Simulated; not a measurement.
A relaxed cell of Mo₂C is given with its symmetry left out. The cell was found from a structure generator's guess, not taken from experiment.

The calculation used an electronic-structure code, DFT PBE, scalar-relativistic, plane waves, PAW. Cutoff 420 eV, Γ-centred mesh, Gaussian smearing, no spin polarisation.

```
CELL_PARAMETERS angstrom
1.49539 0.86336 4.83099
-1.49539 0.86336 4.83099
0.00000 -1.72672 4.83099
ATOMIC_POSITIONS crystal
Mo 0.75138 0.75138 0.75138
Mo 0.24862 0.24862 0.24862
C 0.00000 0.00000 0.00000
```

Formation energies are uncorrected and refer to the elements' standard structures at the same level.

(1) What space group does it have?

(2) What is its formation energy per atom?

(3) Is it a metal?

## Answers

(1) R-3m (No. 166), the anti-cadmium chloride type. Conventional cell: a = 2.991 Å, c = 14.493 Å. Mo has 3 C at 2.12 Å and 12 Mo at 2.94–3.00 Å; C is surrounded by 6 Mo at 2.12 Å.

(2) −0.07 eV/atom. Whether it is stable depends on the other phases of the system, which aren't compared here.

(3) Yes, bands cross the Fermi level on the 18×18×18 mesh.

The last run used an 18×18×18 mesh for its 3-atom cell and Gaussian smearing of 0.10 eV. The reference form of C is held partly by dispersion forces, which this level lacks. This cell was reached by moving the atoms of another relaxed cell at random and relaxing again, last within the group found; it had no such test of its own.

Wall time of the runs with 3 atoms in the input, where recorded: PBE single point (2 runs), 1.6 to 4.4 s each; PBE cell relaxation (2 runs), 25 s to 1.9 min each. They ran on one thread of Arm Neoverse V2. The times give a sense of scale, and aren't a controlled comparison. The hosts were shared, and the program was a development build.
